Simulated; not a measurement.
# Relaxation: LuPb$_{2}$

Run with:

```bash
dft run input.yaml --threads 2 --pin off --max-ram 2560MiB --backend cpu --events-out ev --progress --plain --runs-dir out
```

Input:

```yaml
crystal:
  lattice:
    - [0.0040781, 7.53399439, 0.00204152]
    - [3.75660669, 0.00203856, -0.00178744]
    - [1.88248772, 1.88271115, -6.63917118]
  atoms:
    - { symbol: Lu, position: [0.995245, 0.022334, 0.989631] }
    - { symbol: Lu, position: [0.495856, 0.003574, 0.001186] }
    - { symbol: Pb, position: [0.165282, 0.338721, 0.336838] }
    - { symbol: Pb, position: [0.665515, 0.329763, 0.337167] }
    - { symbol: Pb, position: [0.32911, 0.671748, 0.668082] }
    - { symbol: Pb, position: [0.82505, 0.671766, 0.662178] }
kpoints:
  mp_grid: { grid: [3, 5, 3], shift: [0.0, 0.0, 0.0] }
magnetization:
  spin_polarized: false
scf:
  occupations: { method: fermi_dirac, width: 0.0491 }
  lower_state_search: "off"
hamiltonian:
  pseudopotentials: { kind: paw }
  xc: r2scan
basis:
  ecutwfc: 500
  fft_grid_basis: typed
relax:
  max_steps: 60
output:
  forces: true
  stress: true
  eigenvalues: true
  populations: true
  elf: true
  write_potential: true
  volumetric_format: npy
  dos:
    e_range: [-12, 8]
    de: 0.05
    projected: { site_lists: { Lu: [Lu], Pb: [Pb] } }
  bader: false
checkpoint:
  read: saved_state
```

Origin of the cell: a known structure type with other elements, at an estimated volume, so it need not be a known compound.

The saved state is a converged single point of the same cell.

Steps:

```tsv
step	ΔF (meV/atom)	max force component (eV/Å)	SCF iterations	step was
1	0.0	0.445	9	accepted
2	-18.3	0.190	7	accepted
3	-26.5	0.128	10	accepted
4	-36.4	0.094	9	accepted
5	-37.1	0.155	9	accepted
6	-42.6	0.234	9	accepted
7	-51.3	0.226	9	accepted
8	-53.3	0.557	10	accepted
9	-65.3	0.069	7	accepted
10	-65.3	0.044	10	accepted
11	-65.6	0.010	9	accepted
12	-65.6	0.003	7	accepted
```

Before:

Space group P1 (No. 1); the run's cell has a = 7.534 Å, b = 3.757 Å, c = 7.153 Å, α = 74.71°, β = 74.75°, γ = 89.94°. Shortest distances: Pb–Pb 3.38 Å, Lu–Pb 3.40 Å.

After:

Space group P-1 (No. 2); the run's cell has a = 7.534 Å, b = 3.757 Å, c = 7.153 Å, α = 74.71°, β = 74.75°, γ = 89.94°. Shortest distances: Pb–Pb 3.12 Å, Lu–Pb 3.14 Å.

```xyz
6
Lattice="0.0041 7.5340 0.0020 3.7566 0.0020 -0.0018 1.8825 1.8827 -6.6392" Properties=species:S:1:pos:R:3 pbc="T T T"
Lu    1.9092    9.3676   -6.1191
Lu    0.0237    3.7531   -0.5067
Pb    1.9042    1.5404   -1.7358
Pb    1.8862    5.9570   -1.7623
Pb    3.7812    4.0477   -4.8872
Pb    3.8034    7.1658   -4.8702
```

| Property | Result |
| --- | --- |
| Free energy lowered by | 65.6 meV/atom |
| Final pressure | -0.80 GPa |
| Relaxation steps listed | 12 |
| Formation energy (elements under the same functional, gases as molecules, uncorrected) | -0.183 eV/atom |

Caveats: no spin-orbit coupling, though heavy elements are present; the SCF threshold is looser than advised for a stress; the k mesh is coarse if the cell is a metal.

It ran for 13 min on 2 threads of Arm Neoverse V1, on a shared host, peak memory 1 GiB, from a saved density.
